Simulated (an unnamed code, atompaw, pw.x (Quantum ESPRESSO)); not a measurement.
## From atom to crystal: PAW (atompaw) potential for H (Z = 1)

H (Z = 1), PAW, made with atompaw 4.2.0.5 (PBE, scalar-relativistic). Core none, reference 1s1. Waves: 1s (bound): rc 1.35 bohr; 1s channel at 1.45 Ry: rc 1.35 bohr; 2p channel at 0.15 Ry: rc 1.10 bohr; 2p channel at 0.45 Ry: rc 1.35 bohr. Local part: bessel scheme, radius 1.25 bohr. Core correction: none. Augmentation charge: sinc compensation charge, radius 1.30 bohr; PAW radius 1.35 bohr; waves and projectors: custom rrkj gramschmidtortho.

Atomic tests: cutoffs needed: 15 Ry and 21 Ry (the cutoffs (Ry, on a coarse ladder) from which the occupation-weighted sum of valence levels, in a spherical-Bessel basis at the reference potential, stays within 10 and 1 mRy of its value at 400 Ry); ghost test: no extra level below or beside the all-electron valence levels (s, p, d, f tested) (spherical-Bessel basis up to 400 Ry, 20 bohr box); lowest eigenvalue of the overlap operator: 0.81 (p channel).

Crystal test: sc H in pw.x 7.5, no spin, 18³ k-points, Fermi–Dirac smearing 0.01 Ry, cutoffs 40/400 Ry. The reference is all-electron LAPW (unnamed code) with the same functional, mesh and smearing; V0 and B0 come from Birch–Murnaghan fits to the pressures at five volumes. Errors are pseudo minus all-electron; Δ is the rms difference of the E(V) curves that follow from these fits, minima aligned, over ±6 % about the mean V0. Mesh and smearing are coarse, so the numbers serve the comparison and aren't converged zero-temperature values; the lattice is a test structure that the element need not adopt.

```tsv
V (Å³/atom)	P all-electron (GPa)	P pseudo (GPa)
2.904	6.98	7.69
2.981	3.90	4.56
3.057	1.13	1.74
3.133	-1.36	-0.80
3.210	-3.61	-3.09
```

All-electron: a0 = 1.457 Å (V0 = 3.09 Å³/atom), B0 = 101.5 GPa.

Pseudopotential: mean pressure error (GPa): +0.61; a0 (Å): 1.459; a0 error (%): +0.19; B0 error (%): -0.1; Δ (meV/atom): 0.4.

Task: At the middle volume, how do free energy and pressure move when the wave cutoff is lowered (ecutrho held at 400 Ry)?

Result:

| cutoff (Ry) | shift of F (meV/atom) | shift of P (GPa) |
| --- | --- | --- |
| 18 | +26.3 | -4.71 |
| 24 | +4.8 | -1.15 |
| 32 | +0.6 | -0.05 |

Input at the middle volume:

```
&control
  calculation='scf', prefix='x', pseudo_dir='./', outdir='./tmp', tstress=.true., disk_io='none'
/
&system
  ibrav=0, nat=1, ntyp=1, ecutwfc=40, ecutrho=400, nbnd=7,
  occupations='smearing', smearing='fd', degauss=0.01
/
&electrons
  conv_thr=1e-09, mixing_beta=0.4, electron_maxstep=70
/
ATOMIC_SPECIES
H 1.0 H.UPF
CELL_PARAMETERS angstrom
  1.45132657 0.00000000 0.00000000
  0.00000000 1.45132657 0.00000000
  0.00000000 0.00000000 1.45132657
ATOMIC_POSITIONS crystal
H 0.0000 0.0000 0.0000
K_POINTS automatic
18 18 18 0 0 0
```

```bash
pw.x < H.scf.in > H.scf.out
```

Lines of the output:

```
Message from routine setup:
     using ibrav=0 with symmetry is DISCOURAGED, use correct ibrav instead
     lattice parameter (alat)  =       2.7426  a.u.
     unit-cell volume          =      20.6297 (a.u.)^3
     number of electrons       =         1.00
     number of Kohn-Sham states=            7
     kinetic-energy cutoff     =      40.0000  Ry
     charge density cutoff     =     400.0000  Ry
     scf convergence threshold =      1.0E-09
     Exchange-correlation= SLA PW PBX PBC
     number of k points=   220  Fermi-Dirac smearing, width (Ry)=  0.0100
     iteration #  1     ecut=    40.00 Ry     beta= 0.40
     total energy              =      -1.08597958 Ry
     estimated scf accuracy    <       0.00021229 Ry
     iteration #  2     ecut=    40.00 Ry     beta= 0.40
     total energy              =      -1.08603173 Ry
     estimated scf accuracy    <       0.00008541 Ry
     iteration #  3     ecut=    40.00 Ry     beta= 0.40
     total energy              =      -1.08603198 Ry
     estimated scf accuracy    <       0.00000087 Ry
     iteration #  4     ecut=    40.00 Ry     beta= 0.40
     total energy              =      -1.08603193 Ry
     estimated scf accuracy    <       0.00000006 Ry
     iteration #  5     ecut=    40.00 Ry     beta= 0.40
     total energy              =      -1.08603193 Ry
     estimated scf accuracy    <          1.0E-09 Ry
     iteration #  6     ecut=    40.00 Ry     beta= 0.40
     the Fermi energy is     2.8666 ev
!    total energy              =      -1.08603193 Ry
     estimated scf accuracy    <          7.1E-11 Ry
     smearing contrib. (-TS)   =      -0.00047784 Ry
     convergence has been achieved in   6 iterations
          total   stress  (Ry/bohr**3)                   (kbar)     P=       17.38
     Message from routine punch:
     Nothing written, as per user request (disk_io='none')
```

The run at the middle volume (220 k-points, 6 iterations) took about 2.2 s on one core of a shared host (Intel(R) Xeon(R) Platinum 8559C, 192 threads, 1488 GiB, load 94).
